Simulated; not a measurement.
A crystal relaxed with r2SCAN has space group R-3m:H (No. 166) and a = 4.442 Å, c = 21.889 Å.

| atom | site | x | y | z |
| --- | --- | --- | --- | --- |
| Ca | 3a | 0.0000 | 0.0000 | 0.0000 |
| Ba | 3b | 0.6667 | 0.3333 | 0.8333 |
| Xx | 6c | 0.3333 | 0.6667 | 0.9255 |

The r2SCAN gap is indirect, 2.28 eV (Γ to F), below the direct gap of 2.83 eV at F. HSE06 gives an indirect gap of 2.73 eV, from Γ to F; the least direct gap is 3.34 eV at F. PBE gives an indirect gap of 1.89 eV, from Γ to F; the least direct gap is 2.42 eV at F. Meshes: r2SCAN 6×6×6, HSE06 4×4×4, PBE 6×6×6.

Problem. Which element is Xx?
A. S
B. Te
C. Se
D. O

Solution. C. Xx is Se: BaCaSe2 as one 4-atom ordering (R-3m) on the rocksalt lattice. Ca has 6 Se at 3.04 Å; Ba has 6 Se at 3.26 Å; Se has 3 Ca at 3.04 Å and 3 Ba at 3.26 Å.

Simulation only: spin-unpolarised, and no claim that this is the phase found in nature.

The runs are scalar-relativistic, without spin-orbit coupling.

Cost: 6 timed runs behind this (inputs of 4 atoms) needed 18 s to 6.1 min of wall time each (median 52 s), on 2 threads of Arm Neoverse N1. The hosts were shared, so the times are rough. The program was a development build.
